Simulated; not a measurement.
The system is SnS.

```
Sn S
1.0
     2.28523   -2.75952    0.00000
     2.28523    2.75952    0.00000
     0.00000    0.00000    3.61376
Sn S
1 1
Direct
  0.00000 0.00000 0.00000
  0.50000 0.50000 0.50000
```

The cell was built by a generator and needn't be a form met in nature.

Base run:

```yaml
Program: an electronic-structure code
Functional: LDA
Potentials_or_basis: built-in PAW
Cutoff: "420 eV (not typed: the program's choice for these potentials)"
k_mesh: 6 × 6 × 5
Occupations: fermi-dirac, width 0.05 eV
Spin: spin-orbit coupling, no magnetisation
```

Its results: band gap on the k mesh none (metal or under the smearing width); pressure -5.1 GPa.

**Question.** The run is repeated on the same cell with these changes: functional from LDA to PBEsol. What comes out?

**Answer.** Band gap on the k mesh none (metal or under the smearing width); pressure -3.6 GPa.

PBEsol binds less tightly than LDA, so the same cell stands under more pressure.

Caveats: the PAW data sets come from PBE, with cores solved anew for the run's functional, which leaves a small shift of forces and pressure.

Wall-clock times with 2 atoms in the input: PBEsol band structure with spin-orbit coupling, 12 s; LDA band structure with spin-orbit coupling, 17 s. They ran on 2 threads of Arm Neoverse V2. Each time covers all that its run computed. The hosts were shared, so the times are rough. The program was a development build.
